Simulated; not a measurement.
Method: DFT PBE, scalar-relativistic, plane waves, PAW. All cells share a 420 eV cutoff and Γ-centred k meshes spaced at most about 0.3 Å⁻¹ (2π included). No spin polarisation.

All energies are static (0 K, no zero-point motion).

Question: Which of these relaxed structures of Be3CdTe4 is the lowest in energy?
A.

```xyz
8
Lattice="6.8713 0.0000 0.0000 0.0000 4.1214 0.0000 -0.0059 0.0000 7.2754" Properties=species:S:1:pos:R:3 pbc="T T T"
Be    3.4249    2.0607    1.2259
Be    0.0161    2.0607    6.1258
Be   -0.0003    0.0000    2.3615
Cd    3.5189    0.0000    4.8068
Te    6.2961    0.0000    4.8270
Te    5.9482    2.0607    1.2142
Te    2.4418    2.0607    6.3119
Te    2.4932    0.0000    2.2284
```

B.

```xyz
8
Lattice="4.1264 0.0000 0.0000 0.0000 4.1264 0.0000 0.0000 0.0000 12.0707" Properties=species:S:1:pos:R:3 pbc="T T T"
Be    0.0000    0.0000    6.0353
Be    2.0632    2.0632    8.8093
Be    2.0632    2.0632    3.2614
Cd    0.0000    0.0000    0.0000
Te    0.0000    2.0632    7.4185
Te    2.0632    0.0000    4.6521
Te    2.0632    0.0000   10.1614
Te    0.0000    2.0632    1.9093
```

Answer: B. The other, A, lies 21 meV/atom higher. Forms: B P-4m2; A Pm. Counting Te atoms around Be and Cd (those within 1.25 times the shortest such distance or 1.15 times the sum of covalent radii): B has Be 4, Cd 4; A has Be 4, Cd 4. Both come from invented guesses. The lowest form computed isn't among them: it has Be and Cd ordered on wurtzite sites, space group Pmn2_1 (No. 31), 25.6 Å³/atom and lies 10 meV/atom below the best shown.

Spin–orbit coupling, which can matter for Te, is left out. Cells relaxed within their symmetry can be saddle points. Some types were kept out of the candidates beforehand, so the set may lack a known form.
